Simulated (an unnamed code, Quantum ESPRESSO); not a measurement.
# O₂ in line between two Pb chains: ballistic transmission, part 2 of 4

How well does the junction conduct in the ballistic limit? It is: O₂ in line between two Pb chains.

Quantum ESPRESSO 7.5; plane-wave DFT, PBE, GBRV ultrasoft pseudopotentials; cross-check by the unnamed code with PAW datasets.

So far. Step 2 (SCF with pw.x): The run needed 16 iterations to bring the estimated error under 1e-07 Ry; the largest force on any atom, held or free, is 3.04 eV/Å.

## Step 3: The open system

Level of this step: transmission by pwcond, lead and junction from one cell; plane-wave DFT, PBE, GBRV ultrasoft pseudopotentials (Quantum ESPRESSO).

prefixt takes both regions from one run: the lead from 0 to bdl, the scattering region from bdl to bds (units of alat). ikind = 1 puts the same lead on both sides. The program's T_tot counts both spins in a run without spin; the tables below give T per spin.

The input, cond.in:

```
&inputcond
  outdir = './out'
  prefixt = 'scf'
  tran_file = 'cond.dat'
  bdl = 0.7733333333
  bds = 4.1760266667
  ikind = 1
  ewind = 4.0
  epsproj = 1e-05
  nz1 = 7
  energy0 = 2.0
  denergy = -0.1
/
1
  0.00000000 0.00000000 1.00000000
41
```

Command:

```sh
OMP_NUM_THREADS=1 mpirun -n 2 pwcond.x -in cond.in > cond.out
```

The log of the run:

```text
[banner, memory and clock lines left out]
Program PWCOND v.7.5 starts

          URL

     ./out/scf.save/

     IMPORTANT: XC functional enforced from input :
     Exchange-correlation= PBE
                           (   1   4   3   4   0   0   0)
     Any further DFT definition will be discarded
     Please, verify this is what you really want

     Check: negative core charge=   -0.000002

     negative rho (up, down):  1.649E-01 0.000E+00
     Reading collected, re-writing distributed wavefunctions

===== INPUT FILE containing all the regions =====

     GEOMETRY:

     lattice parameter (alat)  =      14.1729  a.u.
     the volume                =   11888.9542 (a.u.)^3
     the cross section         =     200.8724 (a.u.)^2
     l of the unit cell        =       4.1760 (alat)
     number of atoms/cell      =           12
     number of atomic types    =            2

     crystal axes: (cart. coord. in units of alat)
               a(1) = (  1.0000  0.0000  0.0000 )
               a(2) = (  0.0000  1.0000  0.0000 )
               a(3) = (  0.0000  0.0000  4.1760 )

   Cartesian axes

     site n.     atom                  positions (alat units)
          1        Pb     tau(  1)=(  0.5000  0.5000  4.1760  )
          2        Pb     tau(  2)=(  0.5000  0.5000  0.3867  )
          3        Pb     tau(  3)=(  0.5000  0.5000  0.7733  )
          4        Pb     tau(  4)=(  0.5000  0.5000  1.1600  )
          5        Pb     tau(  5)=(  0.5000  0.5000  1.5467  )
          6        O      tau(  6)=(  0.5000  0.5000  1.8080  )
          7        O      tau(  7)=(  0.5000  0.5000  1.9813  )
          8        Pb     tau(  8)=(  0.5000  0.5000  2.2427  )
          9        Pb     tau(  9)=(  0.5000  0.5000  2.6294  )
         10        Pb     tau( 10)=(  0.5000  0.5000  3.0160  )
         11        Pb     tau( 11)=(  0.5000  0.5000  3.4027  )
         12        Pb     tau( 12)=(  0.5000  0.5000  3.7894  )

     nr1s                      =           54
     nr2s                      =           54
     nr3s                      =          225
     nr1sx                     =           54
     nr2sx                     =           54
     nr3sx                     =          225
     nr1                       =           60
     nr2                       =           60
     nr3                       =          250
     nr1x                      =           60
     nr2x                      =           60
     nr3x                      =          250

 _______________________________
  Radii of nonlocal spheres:

     type       ibeta     ang. mom.          radius (alat units)
       Pb         1         0                    0.1640
       Pb         2         0                    0.1640
       Pb         3         1                    0.1640
       Pb         4         1                    0.1640
       Pb         5         2                    0.1640
       Pb         6         2                    0.1640
       O          1         0                    0.0884
       O          2         0                    0.0884
       O          3         1                    0.0884
       O          4         1                    0.0884
       O          5         2                    0.0884
----- General information -----

--- T calc. with identical leads (ikind=1) ---

     nrx                       =           54
     nry                       =           54
     nz1                       =            7

     energy0               =         2.0E+00
     denergy               =        -1.0E-01
     nenergy               =         41
     ecut2d                =         3.4E+01
     ewind                 =         4.0E+00
     epsproj               =         1.0E-05

     number of k_|| points=    1
                       cryst. coord.
        k(    1) = (   0.0000000   0.0000000), wk =   1.0000000
----- Information about left/right lead -----

     nocros                   =           18
     noins                    =           18
     norb                     =           54
     norbf                    =          188
     nrz                      =           42

      iorb      type   ibeta   ang. mom.   m       position (alat)
        1        1       1        0        1   taunew(   1)=(  0.5000  0.5000  0.0000)
        2        1       2        0        1   taunew(   2)=(  0.5000  0.5000  0.0000)
        3        1       3        1        1   taunew(   3)=(  0.5000  0.5000  0.0000)
        4        1       3        1        2   taunew(   4)=(  0.5000  0.5000  0.0000)
        5        1       3        1        3   taunew(   5)=(  0.5000  0.5000  0.0000)
        6        1       4        1        1   taunew(   6)=(  0.5000  0.5000  0.0000)
        7        1       4        1        2   taunew(   7)=(  0.5000  0.5000  0.0000)
        8        1       4        1        3   taunew(   8)=(  0.5000  0.5000  0.0000)
        9        1       5        2        1   taunew(   9)=(  0.5000  0.5000  0.0000)
       10        1       5        2        2   taunew(  10)=(  0.5000  0.5000  0.0000)
       11        1       5        2        3   taunew(  11)=(  0.5000  0.5000  0.0000)
       12        1       5        2        4   taunew(  12)=(  0.5000  0.5000  0.0000)
       13        1       5        2        5   taunew(  13)=(  0.5000  0.5000  0.0000)
       14        1       6        2        1   taunew(  14)=(  0.5000  0.5000  0.0000)
       15        1       6        2        2   taunew(  15)=(  0.5000  0.5000  0.0000)
       16        1       6        2        3   taunew(  16)=(  0.5000  0.5000  0.0000)
       17        1       6        2        4   taunew(  17)=(  0.5000  0.5000  0.0000)
       18        1       6        2        5   taunew(  18)=(  0.5000  0.5000  0.0000)
       19        1       1        0        1   taunew(  19)=(  0.5000  0.5000  0.3867)
       20        1       2        0        1   taunew(  20)=(  0.5000  0.5000  0.3867)
       21        1       3        1        1   taunew(  21)=(  0.5000  0.5000  0.3867)
       22        1       3        1        2   taunew(  22)=(  0.5000  0.5000  0.3867)
       23        1       3        1        3   taunew(  23)=(  0.5000  0.5000  0.3867)
       24        1       4        1        1   taunew(  24)=(  0.5000  0.5000  0.3867)
       25        1       4        1        2   taunew(  25)=(  0.5000  0.5000  0.3867)
       26        1       4        1        3   taunew(  26)=(  0.5000  0.5000  0.3867)
       27        1       5        2        1   taunew(  27)=(  0.5000  0.5000  0.3867)
       28        1       5        2        2   taunew(  28)=(  0.5000  0.5000  0.3867)
       29        1       5        2        3   taunew(  29)=(  0.5000  0.5000  0.3867)
[...]
174        1       3        1        2   taunew( 174)=(  0.5000  0.5000  3.4027)
      175        1       3        1        3   taunew( 175)=(  0.5000  0.5000  3.4027)
      176        1       4        1        1   taunew( 176)=(  0.5000  0.5000  3.4027)
      177        1       4        1        2   taunew( 177)=(  0.5000  0.5000  3.4027)
      178        1       4        1        3   taunew( 178)=(  0.5000  0.5000  3.4027)
      179        1       5        2        1   taunew( 179)=(  0.5000  0.5000  3.4027)
      180        1       5        2        2   taunew( 180)=(  0.5000  0.5000  3.4027)
      181        1       5        2        3   taunew( 181)=(  0.5000  0.5000  3.4027)
      182        1       5        2        4   taunew( 182)=(  0.5000  0.5000  3.4027)
      183        1       5        2        5   taunew( 183)=(  0.5000  0.5000  3.4027)
      184        1       6        2        1   taunew( 184)=(  0.5000  0.5000  3.4027)
      185        1       6        2        2   taunew( 185)=(  0.5000  0.5000  3.4027)
      186        1       6        2        3   taunew( 186)=(  0.5000  0.5000  3.4027)
      187        1       6        2        4   taunew( 187)=(  0.5000  0.5000  3.4027)
      188        1       6        2        5   taunew( 188)=(  0.5000  0.5000  3.4027)
 ngper, shell number =          545          70
 ngper, n2d =          545         197
---  E-Ef =    2.0000000  k =    0.0000000   0.0000000
---  ie =          1  ik =          1
 Nchannels of the left tip =            3
 Right moving states:
   k1(2pi/a)   k2(2pi/a)   E-Ef (eV)
  -0.2285825   0.0000260   2.0000000
  -0.2285825   0.0000260   2.0000000
   0.4170064   0.0000424   2.0000000
 Left moving states:
   k1(2pi/a)   k2(2pi/a)   E-Ef (eV)
   0.2285825   0.0000260   2.0000000
   0.2285825   0.0000260   2.0000000
  -0.4170064   0.0000424   2.0000000

 to transmit
 Band j to band i transmissions and reflections:
    j         i     |T_ij|^2    |R_ij|^2

    1 -->     1     0.20911     0.00009
    1 -->     2     0.00000     0.79081
    1 -->     3     0.00000     0.00000
   Total T_j, R_j =    0.20911  0.79089

    2 -->     1     0.00000     0.79081
    2 -->     2     0.20911     0.00009
    2 -->     3     0.00000     0.00000
   Total T_j, R_j =    0.20911  0.79089

    3 -->     1     0.00000     0.00000
    3 -->     2     0.00000     0.00000
    3 -->     3     0.26174     0.73826
   Total T_j, R_j =    0.26174  0.73826

E-Ef(ev), T(x2 spins) =    2.0000000   1.3599131
---  E-Ef =    1.9000000  k =    0.0000000   0.0000000
---  ie =          2  ik =          1
 Nchannels of the left tip =            3
 Right moving states:
   k1(2pi/a)   k2(2pi/a)   E-Ef (eV)
  -0.2466879   0.0000262   1.9000000
  -0.2466879   0.0000262   1.9000000
   0.4103766   0.0000425   1.9000000
 Left moving states:
   k1(2pi/a)   k2(2pi/a)   E-Ef (eV)
   0.2466879   0.0000262   1.9000000
   0.2466879   0.0000262   1.9000000
  -0.4103766   0.0000425   1.9000000

 to transmit
 Band j to band i transmissions and reflections:
    j         i     |T_ij|^2    |R_ij|^2

    1 -->     1     0.22215     0.00008
    1 -->     2     0.00000     0.77777
    1 -->     3     0.00000     0.00000
   Total T_j, R_j =    0.22215  0.77785

    2 -->     1     0.00000     0.77777
    2 -->     2     0.22215     0.00008
    2 -->     3     0.00000     0.00000
   Total T_j, R_j =    0.22215  0.77785

    3 -->     1     0.00000     0.00000
    3 -->     2     0.00000     0.00000
    3 -->     3     0.27960     0.72040
   Total T_j, R_j =    0.27960  0.72040

E-Ef(ev), T(x2 spins) =    1.9000000   1.4478031
---  E-Ef =    1.8000000  k =    0.0000000   0.0000000
---  ie =          3  ik =          1
 Nchannels of the left tip =            3
 Right moving states:
   k1(2pi/a)   k2(2pi/a)   E-Ef (eV)
  -0.2645689   0.0000263   1.8000000
  -0.2645689   0.0000263   1.8000000
   0.4037250   0.0000426   1.8000000
 Left moving states:
   k1(2pi/a)   k2(2pi/a)   E-Ef (eV)
   0.2645689   0.0000264   1.8000000
   0.2645689   0.0000264   1.8000000
  -0.4037250   0.0000426   1.8000000

 to transmit
 Band j to band i transmissions and reflections:
    j         i     |T_ij|^2    |R_ij|^2

    1 -->     1     0.23470     0.69180
    1 -->     2     0.00000     0.07350
    1 -->     3     0.00000     0.00000
   Total T_j, R_j =    0.23470  0.76530

    2 -->     1     0.00000     0.07350
    2 -->     2     0.23470     0.69180
    2 -->     3     0.00000     0.00000
   Total T_j, R_j =    0.23470  0.76530

    3 -->     1     0.00000     0.00000
    3 -->     2     0.00000     0.00000
    3 -->     3     0.28966     0.71034
   Total T_j, R_j =    0.28966  0.71034

E-Ef(ev), T(x2 spins) =    1.8000000   1.5181233
[... further energies and points left out ...]
---  E-Ef =   -1.8000000  k =    0.0000000   0.0000000
---  ie =         39  ik =          1
 Nchannels of the left tip =            1
 Right moving states:
   k1(2pi/a)   k2(2pi/a)   E-Ef (eV)
   0.1248093   0.0000440  -1.8000000
 Left moving states:
   k1(2pi/a)   k2(2pi/a)   E-Ef (eV)
  -0.1248093   0.0000440  -1.8000000

 to transmit
 Band j to band i transmissions and reflections:
    j         i     |T_ij|^2    |R_ij|^2

    1 -->     1     0.07149     0.92851
   Total T_j, R_j =    0.07149  0.92851

E-Ef(ev), T(x2 spins) =   -1.8000000   0.1429893
---  E-Ef =   -1.9000000  k =    0.0000000   0.0000000
---  ie =         40  ik =          1
 Nchannels of the left tip =            1
 Right moving states:
   k1(2pi/a)   k2(2pi/a)   E-Ef (eV)
   0.1137415   0.0000440  -1.9000000
 Left moving states:
   k1(2pi/a)   k2(2pi/a)   E-Ef (eV)
  -0.1137415   0.0000440  -1.9000000

 to transmit
 Band j to band i transmissions and reflections:
    j         i     |T_ij|^2    |R_ij|^2

    1 -->     1     0.06157     0.93843
   Total T_j, R_j =    0.06157  0.93843

E-Ef(ev), T(x2 spins) =   -1.9000000   0.1231466
---  E-Ef =   -2.0000000  k =    0.0000000   0.0000000
---  ie =         41  ik =          1
 Nchannels of the left tip =            1
 Right moving states:
   k1(2pi/a)   k2(2pi/a)   E-Ef (eV)
   0.1019199   0.0000440  -2.0000000
 Left moving states:
   k1(2pi/a)   k2(2pi/a)   E-Ef (eV)
  -0.1019199   0.0000440  -2.0000000

 to transmit
 Band j to band i transmissions and reflections:
    j         i     |T_ij|^2    |R_ij|^2

    1 -->     1     0.05156     0.94844
   Total T_j, R_j =    0.05156  0.94844

E-Ef(ev), T(x2 spins) =   -2.0000000   0.1031177
   T_tot     2.00000      0.13599E+01
   T_tot     1.90000      0.14478E+01
   T_tot     1.80000      0.15181E+01
   T_tot     1.70000      0.15783E+01
   T_tot     1.60000      0.16324E+01
   T_tot     1.50000      0.16831E+01
   T_tot     1.40000      0.17319E+01
   T_tot     1.30000      0.17797E+01
   T_tot     1.20000      0.18269E+01
   T_tot     1.10000      0.18733E+01
   T_tot     1.00000      0.19183E+01
   T_tot     0.90000      0.19611E+01
   T_tot     0.80000      0.20010E+01
   T_tot     0.70000      0.20357E+01
   T_tot     0.60000      0.20485E+01
   T_tot     0.50000      0.22471E+01
   T_tot     0.40000      0.22254E+01
   T_tot     0.30000      0.22786E+01
   T_tot     0.20000      0.23481E+01
   T_tot     0.10000      0.24238E+01
   T_tot    -0.00000      0.24906E+01
   T_tot    -0.10000      0.25238E+01
   T_tot    -0.20000      0.24920E+01
   T_tot    -0.30000      0.23631E+01
   T_tot    -0.40000      0.21112E+01
   T_tot    -0.50000      0.17197E+01
   T_tot    -0.60000      0.11933E+01
   T_tot    -0.70000      0.61140E+00
   T_tot    -0.80000      0.33872E+00
   T_tot    -0.90000      0.32046E+00
   T_tot    -1.00000      0.30162E+00
   T_tot    -1.10000      0.28229E+00
   T_tot    -1.20000      0.26261E+00
   T_tot    -1.30000      0.24270E+00
   T_tot    -1.40000      0.22268E+00
   T_tot    -1.50000      0.20266E+00
   T_tot    -1.60000      0.18269E+00
   T_tot    -1.70000      0.16281E+00
   T_tot    -1.80000      0.14299E+00
   T_tot    -1.90000      0.12315E+00
   T_tot    -2.00000      0.10312E+00

Note: The following floating-point exceptions are signalling: IEEE_UNDERFLOW_FLAG
Note: The following floating-point exceptions are signalling: IEEE_UNDERFLOW_FLAG
```

This step gave:

```
lead channels at the Fermi level, one spin : 3
transmission at the Fermi level, one spin  : 1.245
conductance                                : 1.245 G₀
```

Per spin. Table of open channels by energy, zero at the Fermi level:

energy (eV), open channels and a bar from the least value:
```
    -2.00       1.00 
    -1.80       1.00 
    -1.60       1.00 
    -1.40       1.00 
    -1.20       1.00 
    -1.00       1.00 
    -0.90       1.00 
    -0.70       3.00 ##############################
    -0.50       3.00 ##############################
    -0.30       3.00 ##############################
    -0.10       3.00 ##############################
     0.00       3.00 ##############################
     0.10       3.00 ##############################
     0.30       3.00 ##############################
     0.50       3.00 ##############################
     0.70       3.00 ##############################
     0.90       3.00 ##############################
     1.00       3.00 ##############################
     1.20       3.00 ##############################
     1.40       3.00 ##############################
     1.60       3.00 ##############################
     1.80       3.00 ##############################
     2.00       3.00 ##############################
```

Per spin. Table of transmission by energy, zero at the Fermi level:

```csv
energy (eV),transmission
-2.00,0.0516
-1.90,0.0616
-1.80,0.0715
-1.70,0.0814
-1.60,0.0913
-1.50,0.101
-1.40,0.111
-1.20,0.131
-1.10,0.141
-1.00,0.151
-0.90,0.160
-0.80,0.169
-0.70,0.306
-0.60,0.597
-0.50,0.860
-0.40,1.06
-0.30,1.18
-0.20,1.25
-0.10,1.26
0.00,1.25
0.10,1.21
0.20,1.17
0.30,1.14
0.40,1.11
0.50,1.12
0.60,1.02
0.70,1.02
0.80,1.00
0.90,0.981
1.00,0.959
1.10,0.937
1.20,0.913
1.40,0.866
1.50,0.842
1.60,0.816
1.70,0.789
1.80,0.759
1.90,0.724
2.00,0.680
```

Routines nest. By routine:

```csv
routine,calls
PWCOND,1
scatter_forw,82
compbs,41
compbs_2,41
local,1
init,1
poten,1
```

At no point does T exceed the number of channels.

(Continued in part 3 of 4.)

[Logs are printed without paths, hosts, clocks, repeated set-up lines and the standing remarks that a program may print on its own settings, such as how far it seeks lower states.]

[Hosts, paths, dates, database ids (printed as entryN), source tags and the programs' standing remarks are cut or masked in the printed files.]

[Maps of the electrostatic potential energy from the unnamed code leave out the sawtooth potential of an applied field or a dipole correction, so their vacuum need not be flat; planar profiles and work functions include it.]
